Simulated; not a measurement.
Steps from a short run of molecular dynamics on a 2×2×1 supercell (16 atoms) of BiB2Sb (ordering on zincblende), relaxed with r2SCAN; forces from PBEsol in a plane-wave code, 2×2×2 mesh, Fermi-Dirac smearing of 0.039 eV, a Langevin thermostat at fixed volume, set at 450 K. Computed, non-magnetic; the trajectory is short and the cell small, so nothing here is a converged average. The structure comes from a prototype and may be hypothetical.

Cell vectors in Å:
```
7.5864 0.0000 0.0000
0.0000 7.5864 0.0000
0.0000 0.0000 5.3646
```

Task: At 18 fs the positions in Å are
```
Sb   0.005   0.051  -0.022
B   -0.171   1.993   4.144
Bi   1.892   1.887   2.671
B    1.873  -0.040   1.302
Sb   0.035   3.848  -0.025
B    0.006   5.712   4.034
Bi   1.822   5.708   2.687
B    1.856   3.818   1.314
Sb   3.807   0.025  -0.026
B    3.858   1.836   4.051
Bi   5.719   1.850   2.692
B    5.670  -0.010   1.267
Sb   3.827   3.774   0.008
B    3.863   5.638   4.064
Bi   5.689   5.682   2.672
B    5.724   3.784   1.299
```
What are the forces, and how far does the free energy (smearing included) lie above that of step 0, with the atoms on their sites?

Result: 31.7 meV an atom; forces in eV/Å:
```
Sb  -0.331  -0.284   0.204
B    1.866  -0.705  -0.133
Bi  -0.389   0.134   0.518
B    0.227   0.590  -0.670
Sb  -0.602   0.092   0.519
B   -0.498   0.368   0.672
Bi   1.418  -0.355   0.001
B    0.621  -0.237  -0.541
Sb  -0.315  -0.979   0.334
B   -0.751   0.773   0.189
Bi  -0.558   0.462  -0.861
B    0.384  -0.100  -0.084
Sb  -0.265  -0.178   0.054
B   -0.950   0.518   0.312
Bi   0.121  -0.026  -0.307
B    0.023  -0.071  -0.208
```

Task: At 30 fs the positions in Å are
```
Sb   0.004   0.082  -0.052
B   -0.047   1.934   4.091
Bi   1.882   1.892   2.664
B    1.910  -0.006   1.211
Sb   0.044   3.892  -0.034
B   -0.045   5.765   4.094
Bi   1.784   5.709   2.690
B    1.876   3.838   1.309
Sb   3.836   0.034  -0.033
B    3.807   1.889   4.069
Bi   5.728   1.817   2.688
B    5.720  -0.029   1.192
Sb   3.842   3.775   0.011
B    3.797   5.681   4.085
Bi   5.692   5.674   2.648
B    5.712   3.729   1.273
```
What are the forces, and how far does the free energy (smearing included) lie above that of step 0, with the atoms on their sites?

Result: 18.3 meV an atom; forces in eV/Å:
```
Sb   0.236  -0.475   0.447
B    0.761   0.514  -0.146
Bi   0.004   0.055  -0.002
B   -0.048   0.147   0.280
Sb  -0.607  -0.860   0.385
B   -0.127   0.091  -0.179
Bi   1.302   0.234  -0.100
B    0.421  -0.341  -0.396
Sb  -0.471  -0.670   0.022
B   -0.111   0.257  -0.122
Bi  -0.535   0.492  -0.523
B    0.018   0.059   0.608
Sb  -0.579   0.259  -0.041
B   -0.270   0.164  -0.179
Bi  -0.406  -0.152  -0.114
B    0.412   0.224   0.061
```

Task: At 48 fs the positions in Å are
```
Sb   0.008   0.130  -0.085
B    0.207   1.930   4.006
Bi   1.873   1.892   2.652
B    1.985   0.064   1.228
Sb   0.055   3.939  -0.036
B   -0.114   5.820   4.109
Bi   1.744   5.730   2.681
B    1.945   3.773   1.206
Sb   3.837   0.057  -0.042
B    3.765   1.996   4.050
Bi   5.733   1.783   2.693
B    5.772  -0.033   1.243
Sb   3.828   3.795   0.001
B    3.643   5.762   4.088
Bi   5.691   5.659   2.616
B    5.805   3.688   1.261
```
What are the forces, and how far does the free energy (smearing included) lie above that of step 0, with the atoms on their sites?

Result: 55.5 meV an atom; forces in eV/Å:
```
Sb   0.792  -0.429   1.006
B   -2.602   0.940   1.108
Bi   1.818   0.413  -1.350
B   -0.834  -0.537   0.071
Sb   0.060  -1.322  -0.247
B    0.266  -0.172  -0.337
Bi   0.993  -0.122  -0.605
B   -0.404   0.462   0.757
Sb   0.056   0.017   0.106
B    0.387  -0.727  -0.078
Bi   0.159   0.941   0.077
B   -0.414   0.153  -0.380
Sb   0.366   0.820  -0.155
B    0.896  -0.496  -0.303
Bi  -1.032  -0.230   0.369
B   -0.507   0.287  -0.039
```

Task: At 54 fs the positions in Å are
```
Sb   0.009   0.143  -0.090
B    0.160   1.990   4.023
Bi   1.874   1.894   2.647
B    1.953   0.063   1.249
Sb   0.061   3.945  -0.036
B   -0.105   5.808   4.077
Bi   1.735   5.740   2.678
B    1.942   3.773   1.210
Sb   3.832   0.064  -0.043
B    3.771   1.994   4.010
Bi   5.737   1.773   2.699
B    5.770  -0.025   1.268
Sb   3.821   3.808  -0.008
B    3.619   5.756   4.075
Bi   5.688   5.660   2.608
B    5.799   3.706   1.274
```
What are the forces, and how far does the free energy (smearing included) lie above that of step 0, with the atoms on their sites?

Result: 46.8 meV an atom; forces in eV/Å:
```
Sb   0.592  -0.526   0.937
B   -1.796   0.478   0.731
Bi   1.183   0.495  -0.893
B   -0.527  -0.492  -0.280
Sb  -0.175  -1.156  -0.115
B    0.116   0.135   0.028
Bi   1.074  -0.281  -0.754
B   -0.332   0.506   0.655
Sb  -0.121  -0.047   0.195
B    0.333  -0.569   0.357
Bi   0.074   1.293  -0.020
B   -0.335   0.039  -0.774
Sb   0.410   0.539  -0.224
B    1.088  -0.290  -0.132
Bi  -1.126  -0.232   0.525
B   -0.457   0.107  -0.236
```

Task: At 60 fs the positions in Å are
```
Sb   0.005   0.156  -0.091
B    0.053   2.078   4.064
Bi   1.877   1.901   2.643
B    1.908   0.056   1.251
Sb   0.064   3.949  -0.031
B   -0.095   5.794   4.043
Bi   1.726   5.753   2.675
B    1.945   3.786   1.250
Sb   3.829   0.071  -0.040
B    3.788   1.974   3.973
Bi   5.742   1.762   2.706
B    5.755  -0.010   1.267
Sb   3.816   3.821  -0.010
B    3.645   5.731   4.060
Bi   5.684   5.662   2.602
B    5.778   3.747   1.268
```
What are the forces, and how far does the free energy (smearing included) lie above that of step 0, with the atoms on their sites?

Result: 37.1 meV an atom; forces in eV/Å:
```
Sb   0.319  -0.504   0.690
B   -0.315  -0.432   0.010
Bi   0.250   0.473  -0.158
B   -0.164  -0.303  -0.414
Sb  -0.358  -0.637   0.207
B   -0.044   0.381   0.422
Bi   1.395  -0.380  -0.722
B   -0.292   0.512   0.199
Sb  -0.335  -0.219   0.095
B    0.113  -0.289   0.813
Bi  -0.137   1.701  -0.347
B   -0.177  -0.182  -0.761
Sb   0.336   0.151  -0.329
B    0.847   0.106  -0.034
Bi  -1.130  -0.093   0.544
B   -0.307  -0.283  -0.215
```

Task: At 66 fs the positions in Å are
```
Sb   0.002   0.165  -0.090
B   -0.055   2.154   4.112
Bi   1.877   1.907   2.639
B    1.852   0.039   1.233
Sb   0.062   3.950  -0.021
B   -0.094   5.805   4.030
Bi   1.720   5.763   2.670
B    1.941   3.805   1.306
Sb   3.823   0.076  -0.035
B    3.794   1.936   3.956
Bi   5.743   1.751   2.709
B    5.739   0.009   1.262
Sb   3.813   3.833  -0.017
B    3.714   5.705   4.056
Bi   5.679   5.663   2.601
B    5.744   3.768   1.252
```
What are the forces, and how far does the free energy (smearing included) lie above that of step 0, with the atoms on their sites?

Result: 44.2 meV an atom; forces in eV/Å:
```
Sb  -0.114  -0.315   0.443
B    0.783  -1.412  -0.585
Bi  -0.354   0.301   0.290
B    0.330  -0.018  -0.290
Sb  -0.461   0.110   0.608
B   -0.071   0.297   0.568
Bi   1.706  -0.375  -0.391
B   -0.191   0.466  -0.445
Sb  -0.451  -0.450   0.041
B   -0.045   0.047   0.984
Bi  -0.396   2.024  -0.514
B   -0.049  -0.473  -0.691
Sb   0.134  -0.279  -0.234
B    0.199   0.546  -0.132
Bi  -0.965  -0.015   0.417
B   -0.055  -0.453  -0.069
```

Cost: the PBEsol dynamics run behind this (16 atoms in its input) took 2.6 min on 4 threads (processor not recorded). Launch command: `dft run input.yaml --threads 4 --pin off --max-ram 3686MiB --backend cpu --events-out ev --progress --plain --runs-dir out`. The program was a development build.
